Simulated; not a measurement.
# A sheet of Sc2NF2 under strain

A free-standing layer, 5 atoms in a cell of 3.173 × 3.173 Å at 120° (terminated MXene, fcc type), 4.84 Å between its outer nuclei, built from a prototype, its stability not tested in these runs. The program: PBE+D3(BJ), PAW, 420 eV, 15×15×1 mesh. It is strained by x per cent equally along both axes, atoms relaxed; y is the tensile stress along x per length. The small cell can't ripple, as a free sheet would under compression.

| x (%) | y (N/m) | vacuum level over E_F (eV) |
| --- | --- | --- |
| -4.0 | -9.87 | 4.08 |
| -2.0 | -4.57 | 3.91 |
| 0.0 | 0.01 | 3.78 |
| 2.0 | 3.94 | 3.67 |
| 4.0 | 7.28 | 3.57 |
| 7.0 | ? | ? |

Question: Fit y = c1 x + c2 x² to the other rows, give the stiffness, and predict the missing row.

Answer: Least squares on the rows shown. y = 2.140 x − 0.08081 x². The stiffness C11 + C12 is 100 c1 = 214 N/m, and the parabola would peak at x = 13 %, far outside the rows, so that is no strength. At x = 7.0 the fit asked for gives 11.02 N/m. The run gave 11.35 N/m, so the fit is 0.33 N/m too low, 1.6 % of the span of the series, against an rms of 0.02 N/m on the fitted rows. The row lies outside the fitted range. With a term in x³ added, a fit to the same known rows predicts 11.36 N/m, so most of the miss is curvature that the known rows already hold.

In the withheld run the vacuum level lies 3.46 eV over E_F. The cell has an odd number of electrons and ran without spin polarisation, so a magnetic or disproportionated state may lie lower.

Wall time of the runs with 5 atoms in the input, where recorded: PBE+D3(BJ) cell relaxation, 11 s; PBE+D3(BJ) relaxation (5 runs), 22 to 32 s each. They ran on one thread (processor not recorded). This isn't a like-for-like benchmark. The program was a development build.
